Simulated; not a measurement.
The calculation used an electronic-structure code, DFT PBE, scalar-relativistic, plane waves, PAW. Settings: cutoff 420 eV, Γ-centred meshes spaced at most about 0.3 Å⁻¹, and about 0.25 Å⁻¹ or finer for metals (2π included), Gaussian smearing. No spin polarisation.

Temperature and zero-point effects are left out.

**Question.** Which of these relaxed structures of Sn2SeS3 is the lowest in energy?
A.

```xyz
6
Lattice="3.5948 2.0755 3.4263 -3.5948 2.0755 3.4263 0.0000 -4.1509 3.4263" Properties=species:S:1:pos:R:3 pbc="T T T"
Sn    0.0000    0.0000    6.9138
Sn    0.0000    0.0000    3.3650
Se    0.0000    0.0000    0.0000
S    -1.7974    1.0377    1.7131
S     1.7974    1.0377    1.7131
S     0.0000   -2.0755    1.7131
```

B.

```xyz
6
Lattice="-2.8879 2.8879 4.8578 2.8879 -2.8879 4.8578 2.8879 2.8879 -4.8578" Properties=species:S:1:pos:R:3 pbc="T T T"
Sn    0.0000    2.8879    0.0000
Sn    2.8879    0.0000    0.0000
Se    0.0000    0.0000    4.8578
S     0.0000    0.0000    7.3606
S     0.0000    0.0000    2.3550
S     0.0000    0.0000    0.0000
```

C.

```xyz
6
Lattice="4.1349 0.0000 0.0000 -2.0674 3.5809 0.0000 0.0000 0.0000 9.0943" Properties=species:S:1:pos:R:3 pbc="T T T"
Sn    2.0674    1.1936    7.2747
Sn    0.0000    2.3873    1.8196
Se    0.0000    0.0000    0.0000
S     2.0674    1.1936    3.1321
S     0.0000    2.3873    5.9621
S     0.0000    0.0000    4.5471
```

D.

```xyz
6
Lattice="4.5828 0.0000 0.0000 -2.2914 3.9688 0.0000 0.0000 0.0000 11.0194" Properties=species:S:1:pos:R:3 pbc="T T T"
Sn    0.0000    0.0000    8.5760
Sn    0.0000    0.0000    2.4434
Se    0.0000    0.0000    5.5097
S     0.0000    2.6459    5.5097
S     2.2914    1.3229    5.5097
S     0.0000    0.0000    0.0000
```

**Answer.** C. The next of these, A, lies 30 meV/atom higher. Forms: C P-3m1; A R-3m; B I4/mmm; D P6/mmm. Counting S or Se atoms around Sn (for each partner element, those within 1.25 times its shortest distance or 1.15 times the sum of covalent radii, where it is the nearest in units of that sum or under 1.3; a plus sign parts groups by distance over the sum of covalent radii): C has Sn 6; A has Sn 3+1+3; B has Sn 4; D has Sn 1+1. B holds S–S units of three or more atoms (shortest 2.35 Å) (bonds between like non-metal atoms; other contacts aren't counted). All come from invented guesses. The lowest form computed isn't among them: it has space group P-4m2 (No. 115), 22.2 Å³/atom and lies 142 meV/atom below the best shown.

Cells relaxed within their symmetry can be saddle points. Some structure types and database cells were kept out of the candidates from the start, so a known form may be missing.
